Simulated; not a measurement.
Sc started on a Be site and Sc started on a Be site, 5.93 Å apart on the ideal sites in zincblende BeS, 64 atoms, charge 0

All numbers come from an electronic-structure code (PAW, plane waves, no spin–orbit coupling) at the single k point (¼, ¼, ¼) without its symmetry partners. The atoms were relaxed with PBEsol in a fixed cell; other functionals are single points on those atoms unless said otherwise. The valence top and gap of the host come from its small cell on a dense mesh, with the band extrema sought between the mesh points, lined up by the mean potential, PBEsol gap 2.91 eV, r²SCAN gap 3.55 eV.

Cell: a = 9.676 Å, b = 9.676 Å, c = 9.676 Å, α = 90.00°, β = 90.00°, γ = 90.00°.

Nearest atoms after relaxation, from the placed atom (for vacancies from the middle of the vacant sites): S at 2.36 Å, S at 2.39 Å, S at 2.41 Å, S at 2.41 Å, Be at 3.32 Å, Be at 3.38 Å, Be at 3.40 Å, Be at 3.41 Å.

Chemical potentials μ are those of reference phases of the elements at zero temperature by the same functional (the usual solids, diamond for C, grey Sn, and the molecules H2, N2, O2, F2, Cl2, Br2 and S8).

| functional | E(defect) − E(host) − Σ nμ + q·E_VBM (eV) | monopole (eV) | alignment (eV) | formation energy at E_F = VBM (eV) | moment (μB) | wall time, shared host |
| --- | --- | --- | --- | --- | --- | --- |
| PBEsol | 2.53 | 0.00 | 0.00 | 2.53 | 0 (no spin) | 67 s on 7 threads of Neoverse-V2 (relaxation) |
| r²SCAN | 3.12 | 0.00 | 0.00 | 3.12 | 0 (no spin) | 27 s on 7 threads of Neoverse-V2 |

r²SCAN one-electron levels near the gap (the ten most localised at most), from the host's valence top:

```csv
level (eV),spin,filling,atoms sharing it,element of the atom with most weight
-0.05,both,2.00,46.7,spread
0.00,both,2.00,41.9,spread
3.64,both,2.00,10.6,Sc
3.81,both,0.00,11.7,Sc
```

The charge may sit partly in a band of the host, at the cell's one k point and not at the band edge; then the formation energy is too high and the charge correction doesn't apply as it stands.

The runs had no spin polarisation though PBEsol leaves holes or close levels at the Fermi level; a state of higher spin may be lower.

All elements are taken at their own reference at once; growth conditions shift these energies, within the limits that competing phases set.

One k point and a cell of this size can leave errors of several tenths of an eV in such numbers.
